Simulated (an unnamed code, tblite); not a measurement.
# SnICl with GFN2-xTB from a Python script

These are simulated results from tblite 0.8.0, not measurements. The cell was built from a prototype and was relaxed with r2SCAN in plane waves (unnamed code). It may be hypothetical. It is a single sheet, repeated along a and b, with vacuum along c. All runs are without spin polarisation.

In-plane lattice: a = 4.226 Å, b = 4.226 Å, γ = 120.0°; thickness between the outer nuclei 3.69 Å. Around Sn lie 3 Cl at 2.92 Å and 3 I at 3.21 Å; around Cl lie 3 Sn at 2.92 Å; around I lie 3 Sn at 3.21 Å.

tblite solves periodic systems at the zone centre alone, so the script builds a cluster of 3×3×1 conventional cells (27 atoms), which folds in a coarse mesh of k points.

Input script:

```python
import json
from ase import Atoms
from ase.build import make_supercell
from ase.units import Bohr, GPa, Hartree
from tblite.interface import Calculator

atoms = Atoms(['Sn', 'Cl', 'I'],
              cell=[[4.225947, -0.0, -0.0], [-2.112974, 3.659778, 0.0], [-0.0, 0.0, 30.459209]],
              scaled_positions=[[0.333333, 0.666667, 0.300693], [0.666667, 0.333333, 0.353373], [0.666667, 0.333333, 0.232366]],
              pbc=True)
cluster = make_supercell(atoms, [[3, 0, 0], [0, 3, 0], [0, 0, 1]])
calc = Calculator('GFN2-xTB', cluster.numbers, cluster.positions / Bohr, lattice=cluster.cell[:] / Bohr, periodic=cluster.pbc)
calc.set('temperature', 0.02 / Hartree)
calc.set('max-iter', 150)
res = calc.singlepoint()
levels = res.get('orbital-energies') * Hartree
nv = round(res.get('orbital-occupations').sum() / 2)
cells = len(cluster) // len(atoms)
out = {'energy_per_cell': res.get('energy') * Hartree / cells, 'homo': levels[nv - 1], 'lumo': levels[nv],
       'stress': (-res.get('virial') * Hartree / cluster.get_volume() / GPa).tolist(), 'charges': res.get('charges')[:len(atoms)].tolist(), 'electrons': 2 * nv / cells}
json.dump(out, open('results.json', 'w'))
for key, value in out.items():
    print(key, value)
```

Command: `python run.py`.

Output:

```
------------------------------------------------------------
  cycle        total energy    energy error   density error
------------------------------------------------------------
      1     -92.16011949984  -9.2171032E+01   6.4339571E-01
      2     -64.25236899143   2.7907751E+01   1.4297322E+00
      3     -13.19681285913   5.1055556E+01   1.9964799E+00
      4      24.86143823273   3.8058251E+01   1.5320000E+00
      5     -95.46797891195  -1.2032942E+02   6.8946310E-01
      6     -95.69779436458  -2.2981545E-01   6.1519920E-01
      7     -95.27646925797   4.2132511E-01   5.5674178E-01
      8     -95.57229123050  -2.9582197E-01   4.1713158E-01
      9     -95.51936138834   5.2929842E-02   2.4728636E-01
     10     -95.58766735974  -6.8305971E-02   2.1624479E-01
     11     -95.67537586464  -8.7708505E-02   1.7429871E-01
     12     -95.90371247257  -2.2833661E-01   8.0314863E-02
     13     -95.91278645483  -9.0739823E-03   6.4264606E-02
     14     -95.91545742241  -2.6709676E-03   5.7965745E-02
     15     -95.93760229065  -2.2144868E-02   2.1345989E-02
     16     -95.94440685125  -6.8045606E-03   1.5562031E-02
     17     -95.94523885712  -8.3200587E-04   1.0635077E-02
     18     -95.94582272093  -5.8386381E-04   2.1530189E-03
     19     -95.94587610358  -5.3382650E-05   1.3433551E-03
     20     -95.94590869765  -3.2594071E-05   7.1054155E-04
     21     -95.94590849662   2.0102445E-07   7.1554665E-04
     22     -95.94590579045   2.7061691E-06   7.7912280E-04
     23     -95.94591048943  -4.6989766E-06   6.1927874E-04
     24     -95.94592079285  -1.0303418E-05   3.3136082E-04
     25     -95.94592306251  -2.2696570E-06   2.0839314E-04
     26     -95.94592326263  -2.0012871E-07   1.1753512E-04
     27     -95.94592323883   2.3802912E-08   8.5833325E-05
     28     -95.94592328487  -4.6033662E-08   3.4564389E-05
     29     -95.94592328558  -7.1440809E-10   2.6304914E-05
     30     -95.94592328663  -1.0539907E-09   7.3498404E-06
------------------------------------------------------------

energy_per_cell -290.0912840018805
homo -12.776591000948478
lumo -8.90150495142495
stress [[0.27869504432127223, 2.1231107848467256e-07, 6.296432229381253e-07], [2.1231107847812082e-07, 0.2786943669490443, -3.5367385507906324e-07], [6.296432229371118e-07, -3.5367385510140665e-07, -0.5582434843300563]]
charges [0.5329433042744883, -0.3561169837369179, -0.17682542211778723]
electrons 18.0
```

The cycle table is in hartree for the whole cluster, and the lines after it are in eV (the energy for one cell). The printed stress is in GPa and positive in compression, and the pressure is its mean diagonal, here averaged over the vacuum too.

GFN2-xTB gives a gap of 3.88 eV. On the same cell, plane-wave PBE (unnamed code, 12×12×1 k points and the special points) gives a gap of 2.52 eV and r2SCAN a gap of 2.72 eV; on shared hosts these took about 26 and 62 core-seconds on the 3-atom cell. Spin-orbit coupling, left out in all these runs, can cut or reorder the gap by tenths of an eV, up to about 1 eV with Pb or Bi. xTB was fitted to molecules, so gaps, charges and pressures of solids can be far off, and the gap also depends on the size of the cluster.

xTB was fitted mostly to molecules, and a small cluster samples few k points, so gaps, pressures and kinks along a curve can be far from a solid's.

Spin-orbit coupling is left out, which matters wherever the heavy atoms make up the band edges.
